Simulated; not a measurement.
Theory: DFT PBE, scalar-relativistic, plane waves, PAW. Cutoff 420 eV, Γ-centred meshes of about 0.25 Å⁻¹ or finer for metals and 0.3 Å⁻¹ for insulators (2π included), Gaussian smearing. No spin polarisation.

These are static total energies at zero pressure.

Two forms of YLuO were relaxed alike.

A.

```cif
data_structure
_symmetry_space_group_name_H-M 'P-3m1'
_symmetry_Int_Tables_number 164
_cell_length_a 3.6894
_cell_length_b 3.6894
_cell_length_c 11.8566
_cell_angle_alpha 90.000
_cell_angle_beta 90.000
_cell_angle_gamma 120.000
_cell_volume 139.77
loop_
_atom_site_label
_atom_site_type_symbol
_atom_site_symmetry_multiplicity
_atom_site_Wyckoff_symbol
_atom_site_fract_x
_atom_site_fract_y
_atom_site_fract_z
_atom_site_occupancy
Y1 Y 2 d 0.33333 0.66667 0.12556 1
Lu1 Lu 2 d 0.66667 0.33333 0.38423 1
O1 O 2 d 0.66667 0.33333 0.07832 1
```

B.

```cif
data_structure
_symmetry_space_group_name_H-M 'P6_3/mmc'
_symmetry_Int_Tables_number 194
_cell_length_a 3.7168
_cell_length_b 3.7168
_cell_length_c 11.1903
_cell_angle_alpha 90.000
_cell_angle_beta 90.000
_cell_angle_gamma 120.000
_cell_volume 133.88
loop_
_atom_site_label
_atom_site_type_symbol
_atom_site_symmetry_multiplicity
_atom_site_Wyckoff_symbol
_atom_site_fract_x
_atom_site_fract_y
_atom_site_fract_z
_atom_site_occupancy
Y1 Y 2 a 0.00000 0.00000 0.50000 1
Lu1 Lu 2 c 0.33333 0.66667 0.25000 1
O1 O 2 b 0.00000 0.00000 0.75000 1
```

Question: Which form is favoured at zero pressure, and by what margin per atom?

Answer: A is lower, by 62 meV/atom. A has space group P-3m1 (No. 164), 23.3 Å³/atom and no gap on its mesh; B has space group P6_3/mmc (No. 194), 22.3 Å³/atom and no gap. Counting O atoms around Lu and Y (those within 1.25 times the shortest such distance or 1.15 times the sum of covalent radii; a plus sign parts nearer from farther groups; the shortest distance is added where it is long for a bond), A has Y 3+1, Lu 1 from 3.6 Å and B has Y 2, Lu 3. The lower one is the more open, so pressure narrows the difference. In A, around Y lie 3 O at 2.20 Å, 1 O at 2.42 Å, 9 Y at 3.66–3.69 Å and 3 Lu at 3.73 Å; around Lu lie 3 Lu at 3.47 Å, 1 O at 3.63 Å, 6 Lu at 3.69 Å and 3 Y at 3.73 Å; O is surrounded by 3 Y at 2.20 Å, 1 Y at 2.42 Å, 3 O at 2.83 Å and 1 Lu at 3.63 Å. In B, Y has 2 O at 2.80 Å, 6 Lu at 3.53 Å and 6 Y at 3.72 Å; around Lu lie 3 O at 2.15 Å, 6 Y at 3.53 Å and 6 Lu at 3.72 Å; O is surrounded by 3 Lu at 2.15 Å and 2 Y at 2.80 Å. Both come from trial cells of a structure search.

Cells relaxed within their symmetry can be saddle points.

Timing: of two of the runs behind this (PBE cell relaxation; inputs of 6 atoms), the shorter took 3.3 min of wall time and the longer 3.6 min, on one thread of Intel Xeon at 2.7 GHz. Launch command: `dft run input.yaml --threads 1 --pin off --max-ram 2560MiB --backend cpu --events-out ev --progress --plain --runs-dir out`. The hosts were shared, so the times are rough. The program was a development build.
